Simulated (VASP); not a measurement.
Crystal: MgSe.

```
CELL_PARAMETERS angstrom
0.00000 2.73627 2.73627
2.69824 0.00000 2.73627
2.69824 2.73627 0.00000
ATOMIC_POSITIONS crystal
Mg 0.00000 0.00000 0.00000
Se 0.50000 0.50000 0.50000
```

The cell was built by a generator and needn't be a form met in nature.

The cell isn't the ideal one: uniaxial_x strain -1.4%.

Base run:

| Quantity | Value |
| --- | --- |
| Program | VASP 6.6.1 |
| Functional | r2SCAN |
| Potentials or basis | VASP PAW PBE potentials, release 64 (Mg, Se) |
| Cutoff | 520 eV |
| k mesh | 8 × 8 × 8 |
| Occupations | gaussian, width 0.01 eV |
| Spin | no spin polarisation |

Its results: band gap on the k mesh 2.39 eV, indirect (least direct gap 3.48 eV); pressure 0.6 GPa.

Question: The run is repeated on the same cell with these changes: functional from r2SCAN to PBE; occupations from gaussian, width 0.01 eV to fermi-dirac, width 0.02 eV. What comes out?

Answer: Band gap on the k mesh 1.74 eV, indirect (least direct gap 2.59 eV); pressure 2.1 GPa.

Caveats: the PAW data sets were made with another functional, which shifts forces and pressure a little (some runs).

A k mesh can miss the band edges.

Not every run made on this cell is shown here.

Wall time of the runs with 2 atoms in the input: PBE single point, 38 s; r2SCAN single point, 2.6 min. They ran on one MPI rank of Intel Xeon Platinum 8375C (Ice Lake). Launch command: `mpirun -np 1 vasp_std > vasp.out`. Each time covers all that its run computed. The hosts were shared with other jobs, which can slow a run.
